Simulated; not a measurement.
input.yaml

```yaml
crystal:
  lattice:
    - [2.3009061876, 1.3284288068, 4.1639539671]
    - [-2.3009061876, 1.3284288068, 4.1639539671]
    - [0.0, -2.6568576136, 4.1639539671]
  atoms:
    - { symbol: Bi, position: [0.2318384145, 0.2318384145, 0.2318384145] }
    - { symbol: Bi, position: [0.7681615855, 0.7681615855, 0.7681615855] }
hamiltonian:
  xc: revpbe
  pseudopotentials:
    kind: paw_fr
    paw:
      Bi: "pseudopotentials/Bi.paw"
basis:
  ecutwfc: 420
  fft_grid_basis: typed
kpoints:
  mp_grid: { grid: [8, 8, 8], shift: [0, 0, 0] }
magnetization:
  noncollinear: true
  spin_orbit: true
scf:
  occupations: { method: fermi_dirac, width: 0.1 }
```

Terminal output

```
Engine: dft, x86_64-unknown-linux-gnu
Pseudopotentials: kind: paw_fr
Pseudopotential: Bi, paw_fr, valence charge 15, recommended cutoff 420 eV (normal) 
Functional definition: revPBE
  parameter kappa = 1.245
  parameter beta = 0.06672455060314922
  exchange = pbe_x(kappa = kappa, mu = beta*pi^2/3)
  correlation = pbe_c(beta = beta)
non-collinear run that drives no moment, with spin-orbit: no starting moment large enough to seed its density (crystal.atoms[].spin), no starting occupations that ask for one, no magnetisation constraint and no magnetic field, so the semilocal B_xc is pinned to zero
Crystal: 2 atoms, lattice volume = 76.365 Å³
Basis set: ecut = 420 eV, 1513 PW (Γ)
Bands: 38, of which v1, the nominal top of the filled ones, is band 30 counted from 1 (29 counted from 0)
Symmetry: 12 space group operations + 12 with time reversal
Magnetic group: BNS 166.98 (UNI 1328), of the structure as read, at distance tolerance 4.2e-5 Å
k-points: 65 of 512
Projection manifold: j_resolved (fully-relativistic pseudo-atomic orbitals)
Non-local potential: Bi, projectors of the file, l = 0: 2, l = 1: 4, l = 2: 4, l = 3: 4
PAW form: soft (Blöchl's): semilocal exchange-correlation on the pseudo side does not see the compensation charge
PAW frozen core: Bi, regenerated for the run's functional, and the local potential with it (the file was generated under x = pbe(κ = 0.804, μ = 0.2195149727645171), c = pbe(β = 0.06672455060314922))
PAW one-centre angular grid: Bi, 590 points (default); XC on 96 Gauss nodes
Initial density: superposition of atomic densities (chi_scale 0.1, normalization cell)
Initial wavefunctions: pseudopotential atomic-orbital guess
Functional: x = revpbe(κ = 1.245, μ = 0.2195149727645171), c = pbe(β = 0.06672455060314922)
SCF iter   1: F=—  HF=-24898.968193 eV  |F-HF|=—  |Δ(HF+E_count)|=         —  Δρ=9.57e-3  dr2=7.58e-2  dr2_m=0.00e0 (ungated)  ethr=3.10e-3  |M|=0.00e0 ∫|m|=0.00e0 μB  |m|>n=0.0e0 m-floor=0.0e0 τ_xc=0.0e0  β_m=0.30  ⟨swp⟩=9.6  Hψ=6819  notcnv=0
spin=Noncollinear: Kerker preconditioning applied to the charge; magnetization (m_x, m_y, m_z) channels mix plain (no charge-response kernel on spin).
SCF iter   2: F=—  HF=-24898.970221 eV  |F-HF|=—  |Δ(HF+E_count)|=   2.03e-3  Δρ=7.62e-3  dr2=5.19e-2  dr2_m=0.00e0 (ungated)  ethr=2.53e-4  |M|=0.00e0 ∫|m|=0.00e0 μB  |m|>n=0.0e0 m-floor=0.0e0 τ_xc=0.0e0  β_m=0.54  ⟨swp⟩=1.0  Hψ=1496  notcnv=0
SCF iter   3: F=—  HF=-24898.972465 eV  |F-HF|=—  |Δ(HF+E_count)|=   2.24e-3  Δρ=1.92e-3  dr2=5.36e-3  dr2_m=0.00e0 (ungated)  ethr=1.73e-4  |M|=0.00e0 ∫|m|=0.00e0 μB  |m|>n=0.0e0 m-floor=0.0e0 τ_xc=0.0e0  β_m=0.71  ⟨swp⟩=1.4  Hψ=1321  notcnv=0
SCF iter   4: F=—  HF=-24898.972747 eV  |F-HF|=—  |Δ(HF+E_count)|=   2.82e-4  Δρ=7.17e-4  dr2=7.07e-4  dr2_m=0.00e0 (ungated)  ethr=1.79e-5  |M|=0.00e0 ∫|m|=0.00e0 μB  |m|>n=0.0e0 m-floor=0.0e0 τ_xc=0.0e0  β_m=0.85  ⟨swp⟩=2.0  Hψ=1463  notcnv=0
SCF iter   5: F=—  HF=-24898.973341 eV  |F-HF|=—  |Δ(HF+E_count)|=   5.93e-4  Δρ=2.84e-4  dr2=9.40e-5  dr2_m=0.00e0 (ungated)  ethr=2.36e-6  |M|=0.00e0 ∫|m|=0.00e0 μB  |m|>n=0.0e0 m-floor=0.0e0 τ_xc=0.0e0  β_m=0.93  ⟨swp⟩=2.0  Hψ=1537  notcnv=0
SCF iter   6: F=—  HF=-24898.973560 eV  |F-HF|=—  |Δ(HF+E_count)|=   2.19e-4  Δρ=5.48e-5  dr2=3.29e-6  dr2_m=0.00e0 (ungated)  ethr=3.13e-7  |M|=0.00e0 ∫|m|=0.00e0 μB  |m|>n=0.0e0 m-floor=0.0e0 τ_xc=0.0e0  β_m=0.96  ⟨swp⟩=2.0  Hψ=1571  notcnv=0  defer=8
SCF iter   7: F=—  HF=-24898.973569 eV  |F-HF|=—  |Δ(HF+E_count)|=   9.56e-6  Δρ=2.22e-5  dr2=6.06e-7  dr2_m=0.00e0 (ungated)  ethr=1.10e-8  |M|=0.00e0 ∫|m|=0.00e0 μB  |m|>n=0.0e0 m-floor=0.0e0 τ_xc=0.0e0  β_m=0.98  ⟨swp⟩=2.0  Hψ=1570  notcnv=0  defer=8
SCF iter   8: F=-24898.973571 eV  HF=-24898.973571 eV  |F-HF|=3.36e-8  |Δ(HF+E_count)|=   1.03e-6  Δρ=6.19e-6  dr2=6.10e-8  dr2_m=0.00e0 (ungated)  ethr=3.33e-10  |M|=0.00e0 ∫|m|=0.00e0 μB  |m|>n=0.0e0 m-floor=0.0e0 τ_xc=0.0e0  ⟨swp⟩=2.0  Hψ=3318  notcnv=0
SCF 1 converged in 8 iterations: F = -24898.973571 eV  dr2 = 6.10e-8
SCF converged after 8 iterations
Magnetization: |M| = 0.0000 μB,  M = (+0.0000, +0.0000, +0.0000) μB
Absolute magnetization: 0.0000 μB (∫|m|)
  site 0: m = (+0.0000, +0.0000, +0.0000) μB, |m| = 0.0000 μB  (R = 1.29 Å)
  site 1: m = (+0.0000, +0.0000, +0.0000) μB, |m| = 0.0000 μB  (R = 1.29 Å)
Free energy (F): -24898.973571 eV
Harris-Foulkes:  -24898.973571 eV  (|F-HF|=3.36e-8)
Internal energy: -24898.962501 eV  (E = F + TS)
E sigma→0 (E₀):  -24898.968036 eV
Entropy (-TS):   -0.011069 eV (-5.535 meV/atom)
Fermi energy:    8.718972 eV
--- Per-component energies (eV) ---
  E_band       = -242.373871
  E_kinetic    = 606.896912
  E_local      = -3252.786961  (includes V_loc(G=0)·N_el)
  E_nonlocal   = 1120.711179
  E_hartree    = 1072.659848
  E_xc         = -303.070352
  E_vxc        = -287.959319  (∫ρ·V_xc dr)
  E_paw        = -21434.042587  (= ΣΔE_a)
  E_vpaw       = -574.553145  (= ΣTr[D̂ρ^β])
  E_aug_tail   = -0.000730  (compensation charges beyond the density's cutoff)
  E_ewald      = -2709.406186
  E_core_change = 0.076375  (= ΣΔE_core)
  E_smearing   = -0.011069  (= −TS)
  E_closure    = -0.000000  (closes the sum)
  Σ components = -24898.973571   (vs F -24898.973571, Δ=0.00e0)
```

The run behind this (2 atoms in its input) took 2.5 s of wall time on 4 threads (processor not recorded). The program was a development build.
